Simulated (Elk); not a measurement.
Hf (fcc type) with the speed of light scaled

```
CELL_PARAMETERS angstrom
0.00000 2.24269 2.24269
2.24269 0.00000 2.24269
2.24269 2.24269 0.00000
ATOMIC_POSITIONS crystal
Hf 0.00000 0.00000 0.00000
```

This is a prototype cell at a chosen volume, and whether it is the ground state is a separate question.

Computed with Elk 11.2.3 (with local patches); functional PBE, scalar-relativistic. Settings: a Γ-centred 17×17×17 k mesh, Fermi–Dirac smearing of 0.082 eV, R·Kmax = 7.5, lmax = 8, sphere radii Hf 2.60 bohr, no spin polarisation. Methods: all-electron APW+lo with Dirac cores.

Spin–orbit coupling is left out of the bands (the Dirac cores keep it), which matters for the heavy atoms. Elk's basis wasn't converged run by run.

The speed of light is multiplied by the factor in the first column at a fixed cell: 100 is the non-relativistic limit, and factors under 1 make relativity stronger than in nature. Core levels are depths below the Fermi level (valence top where gapped). The bcc partner has the same volume and radius and a 15×15×15 mesh; energies are extrapolated to zero smearing.

| c/c0 | Hf 4s (eV) | Hf 4p splitting (eV) | E(fcc) − E(bcc) (meV/atom) | sphere electrons − Z, Hf |
| --- | --- | --- | --- | --- |
| 0.75 | 595.3 | 127.67 | -167.9 | -2.129 |
| 0.8 | 567.4 | 105.55 | -153.2 | -2.127 |
| 1 | 506.4 | 58.46 | -109.3 | -2.105 |
| 100 | 427.0 | 0.00 | ? | -2.037 |

Task: What belongs in the row "100", column "E(fcc) − E(bcc) (meV/atom)"?

Result: -25.6.

Task: One more run gave Hf 4s (eV) = 444.3, Hf 4p splitting (eV) = 12.36, E(fcc) − E(bcc) (meV/atom) = -48.6, sphere electrons − Z, Hf = -2.056. By which factor was the speed of light scaled?

Result: 2. The s level of the table deepens steadily as c falls, which places it among the rows.

Task: How does the Hf 4p splitting scale with c?

Result: From c/c0 = 0.75 to 1 it falls from 127.67 to 58.46 eV, a power of c^-2.72. First-order theory gives c^−2; the excess comes from higher orders in (Z/c)², which pull the p1/2 state in.

Run times: 10 timed runs behind this needed 24 to 52 s of wall time each (median 36 s), on one thread of Arm Neoverse V1. Launch command: `OMP_NUM_THREADS=1 elk`. The hosts were shared, so the times are rough.
